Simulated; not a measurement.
# Li2CO3: 17O NMR of the central transition

Cell: a structure deposited in the COD whose atoms were relaxed with PBE, the cell held.

```cif
data_Li2CO3
_symmetry_space_group_name_H-M 'C2/c'
_symmetry_Int_Tables_number 15
_cell_length_a 8.3900
_cell_length_b 5.0000
_cell_length_c 6.2100
_cell_angle_alpha 90.000
_cell_angle_beta 114.500
_cell_angle_gamma 90.000
loop_
_atom_site_label
_atom_site_type_symbol
_atom_site_symmetry_multiplicity
_atom_site_Wyckoff_symbol
_atom_site_fract_x
_atom_site_fract_y
_atom_site_fract_z
Li Li 8 f 0.6973 0.9483 0.8360
C C 4 e 0.5000 0.5658 0.2500
O7 O 8 f 0.1468 0.9352 0.3133
O11 O 4 e 0.5000 0.8220 0.2500
```

One atom of each set is listed; the run and its k-mesh use a cell of 12 atoms with edges of 4.88, 4.88, 6.21 Å.

Computed with an electronic-structure code: DFT, r2SCAN, plane waves and PAW, scalar-relativistic, 500 eV cutoff, Γ-centred 5×5×4 k-points, Fermi–Dirac smearing 0.02 eV.

17O has I = 5/2 and Q = -25.58 mb (Pyykkö 2018); at 28.2 T its Larmor frequency is ν₀ = 162.8 MHz. Only the quadrupole interaction is simulated: positions count from each site's isotropic chemical shift, and J coupling is left out, as are shift anisotropy and dipolar coupling, which fast spinning averages.

Task: What does the 17O spectrum (fast magic-angle spinning) show for each site?

Result: 

| site | first shell | C_Q (MHz) | η | P_Q (MHz) | δ_QIS (ppm) | breadth (kHz) |
| --- | --- | --- | --- | --- | --- | --- |
| O7 | 1 C at 1.30 Å, 3 Li at 1.96–2.02 Å; also 2 Li at 3.11–3.26 Å | -8.03 | 0.87 | 8.98 | -18.3 | 6.67 |
| O11 | 1 C at 1.28 Å, 2 Li at 1.90 Å; also 2 Li at 3.11 Å | 7.66 | 0.98 | 8.80 | -17.5 | 6.27 |

δ_QIS = −(ν_Q²/30ν₀²)[I(I+1) − 3/4](1 + η²/3) × 10⁶ ppm with ν_Q = 3|C_Q|/[2I(2I−1)]; it falls as 1/B₀² in ppm, and the breadth as 1/B₀ in kHz.

The largest force is 0.5 eV/Å, so the atoms aren't at the calculated equilibrium and relaxing them would move these values.

The run took 28 s of wall time (25 s of CPU time) and 0.7 GiB at its peak, on 1 thread of Arm Neoverse V2 (aarch64; 8 cores open to the job, memory cap 2.5 GiB, no GPU), a shared host with a load of 1.6 a core.
